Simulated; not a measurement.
# What a trial cell of LiWS2 relaxes into

Level of theory: DFT PBE, scalar-relativistic, plane waves, PAW. Cutoff 420 eV, Γ-centred k mesh, Gaussian smearing, no spin polarisation in the final step.

LiWS2 was placed on the sites of a reported LiRhO2 cell (R-3m, No. 166), with W in place of Rh, S in place of O, at a guessed volume.

```xyz
4
Lattice="1.8629 1.0755 5.8806 -1.8629 1.0755 5.8806 0.0000 -2.1511 5.8806" Properties=species:S:1:pos:R:3 pbc="T T T"
Li    0.0000    0.0000    8.8209
W     0.0000    0.0000    0.0000
S     0.0000    0.0000    4.4105
S     0.0000    0.0000   13.2314
```

Steps on the 6×6×6 mesh (4 atoms). 8 of 9 steps are shown, and the free energy counts from the last. Trial steps that were taken back and renewals of the plane-wave basis can be among the rows.

```
step  ΔF (meV/atom) V (Å³/atom) P (GPa) largest force component (eV/Å)
   1          229.8        17.67   -13.31                           1.368
   2           90.7        15.98     0.12                           0.732
   3           29.4        15.44     0.55                           0.054
   4            9.8        15.34     1.13                           0.155
   5            1.6        15.32    -0.88                           0.257
   6            0.4        15.32     0.26                           0.019
   7            0.1        15.32     0.31                           0.018
   9            0.0        15.36     0.06                           0.004
```

A final relaxation ran on a 18×18×18 mesh. The relaxed crystal, R-3m (No. 166):

```cif
data_structure
_symmetry_space_group_name_H-M 'R-3m:H'
_symmetry_Int_Tables_number 166
_cell_length_a 3.2609
_cell_length_b 3.2609
_cell_length_c 20.1114
_cell_angle_alpha 90.000
_cell_angle_beta 90.000
_cell_angle_gamma 120.000
_cell_volume 185.21
loop_
_atom_site_label
_atom_site_type_symbol
_atom_site_symmetry_multiplicity
_atom_site_Wyckoff_symbol
_atom_site_fract_x
_atom_site_fract_y
_atom_site_fract_z
_atom_site_occupancy
Li1 Li 3 b 0.66667 0.33333 0.83333 1
W1 W 3 a 0.00000 0.00000 0.00000 1
S1 S 6 c 0.33333 0.66667 0.92042 1
```

| Quantity | Value |
| --- | --- |
| Volume per atom | 15.43 Å³ |
| Density | 6.86 g/cm³ |
| Energy over the elements | -0.66 eV/atom |
| Gap on the 18×18×18 mesh | 0 eV (a metal) |

The zero of energy is the elements' standard structures at the same level; no fitted shifts are applied.

The final run used a 18×18×18 mesh on its 4-atom cell and 0.10 eV smearing. The k mesh leaves about 4 meV/atom of noise in metals. Spin–orbit coupling is left out.

A structure relaxed within its symmetry needn't be a true minimum.

Cost: 3 runs of about 3.8 core-minutes in all, on Arm Neoverse V1 (shared hosts).